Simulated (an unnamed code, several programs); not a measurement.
LaY2As3 as one 6-atom ordering (I4/mmm) on the rocksalt lattice, relaxed with r2SCAN in the unnamed code (plane waves, PAW): it is tetragonal, I4/mmm (No. 139); a = 4.222 Å, c = 17.834 Å in the conventional setting, 26.49 Å³ an atom. Y is surrounded by 6 As at 2.89–3.00 Å; As is surrounded by 5 Y at 2.89–2.99 Å and 1 La at 3.04 Å; As is surrounded by 4 La at 2.99 Å and 2 Y at 3.00 Å; La is surrounded by 6 As at 2.99–3.04 Å. The cell was then scaled with its shape and fractional coordinates held, which makes it stiffer than a relaxed compression. These are computed values for a spin-unpolarised cell that may be hypothetical; none is a measurement.

```csv
V (Å³/atom),E (meV/atom)
24.898,25.27
25.693,6.03
26.487,0.00
28.077,20.64
```

(1) Pass a cubic E = c₀ + c₁u + c₂u² + c₃u³, with u = V − 26.289 Å³, through these points.

(2) Where is the minimum, and what bulk modulus follows?

(3) Predict the energy and the pressure at the withheld volume, 27.282 Å³.

## Answers

(1) c₀ = 0.36, c₁ = -3.684, c₂ = 9.427, c₃ = -0.5726 (meV and Å³).

(2) dE/du = 0 at u = +0.199, so V₀ = 26.49 Å³. B = V₀ d²E/dV² = 26.49 × (2c₂ + 6c₃u) = 26.49 × 18.169 = 481 meV/Å³, and 1 meV/Å³ is 0.16022 GPa: 77 GPa. A third-order Birch-Murnaghan fit to all five points gives 26.49 Å³ and 77 GPa.

(3) With u = +0.993: E ≈ 5.44 meV and P = −dE/dV ≈ -2.14 GPa. The run gives 5.41 meV and, from its stress, -2.13 GPa.

Time and hardware: 5 of the runs behind this (r2SCAN single point; inputs of 6 atoms) took 17 to 21 s of wall time each (median 19 s), on 2 threads of Intel Xeon Platinum 8488C (Sapphire Rapids). Launch command: `dft run input.yaml --threads 2 --pin off --max-ram 3686MiB --backend cpu --events-out ev --progress --plain --runs-dir out`. The hosts were shared, and the unnamed code was a development build.
